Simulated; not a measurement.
The calculation used DFT PBE, scalar-relativistic, plane waves, PAW. All cells share a 420 eV cutoff and Γ-centred k meshes spaced at most about 0.3 Å⁻¹ (about 0.25 or finer for metals, 2π included). No spin polarisation in the final relaxations.

Temperature and zero-point effects are left out. All come from trial cells, and lower structures may exist.

Question: Order these relaxed structures of Si3W2 by energy, lowest first, with the energy over the lowest of them.
A.

```cif
data_structure
_symmetry_space_group_name_H-M 'P-62m'
_symmetry_Int_Tables_number 189
_cell_length_a 4.8087
_cell_length_b 4.8087
_cell_length_c 3.9611
_cell_angle_alpha 90.000
_cell_angle_beta 90.000
_cell_angle_gamma 120.000
_cell_volume 79.32
loop_
_atom_site_label
_atom_site_type_symbol
_atom_site_symmetry_multiplicity
_atom_site_Wyckoff_symbol
_atom_site_fract_x
_atom_site_fract_y
_atom_site_fract_z
_atom_site_occupancy
Si1 Si 3 f 0.30058 0.30058 0.00000 1
W1 W 2 d 0.33333 0.66667 0.50000 1
```

B.

```cif
data_structure
_symmetry_space_group_name_H-M 'P-3m1'
_symmetry_Int_Tables_number 164
_cell_length_a 4.3618
_cell_length_b 4.3618
_cell_length_c 5.0236
_cell_angle_alpha 90.000
_cell_angle_beta 90.000
_cell_angle_gamma 120.000
_cell_volume 82.77
loop_
_atom_site_label
_atom_site_type_symbol
_atom_site_symmetry_multiplicity
_atom_site_Wyckoff_symbol
_atom_site_fract_x
_atom_site_fract_y
_atom_site_fract_z
_atom_site_occupancy
Si1 Si 1 a 0.00000 0.00000 0.00000 1
Si2 Si 2 d 0.33333 0.66667 0.60914 1
W1 W 2 d 0.33333 0.66667 0.11049 1
```

Answer: B (0 meV/atom), A (35 meV/atom). Forms: B P-3m1; A P-62m. Counting Si atoms around W (those within 1.25 times the shortest such distance or 1.15 times the sum of covalent radii; a plus sign parts nearer from farther groups): B has W 5+3; A has W 6. A holds Si–Si units of three or more atoms (shortest 2.50 Å); in B the shortest Si–Si distance is 2.75 Å, near bonding range too. Even the lowest lies +0.19 eV/atom against the elements.

These runs have no spin–orbit coupling, which can matter for W. Cells relaxed within their symmetry can be saddle points. Some candidate types were left out of the draw beforehand, so a known form may be missing.

Timing: of two of the runs behind this (PBE cell relaxation; inputs of 5 atoms), the shorter took 66 s of wall time and the longer 1.9 min, on one thread of Arm Neoverse V2. Launch command: `dft run input.yaml --threads 1 --pin off --max-ram 2560MiB --backend cpu --events-out ev --progress --plain --runs-dir out`. The hosts were shared, so the times are rough. The program was a development build.
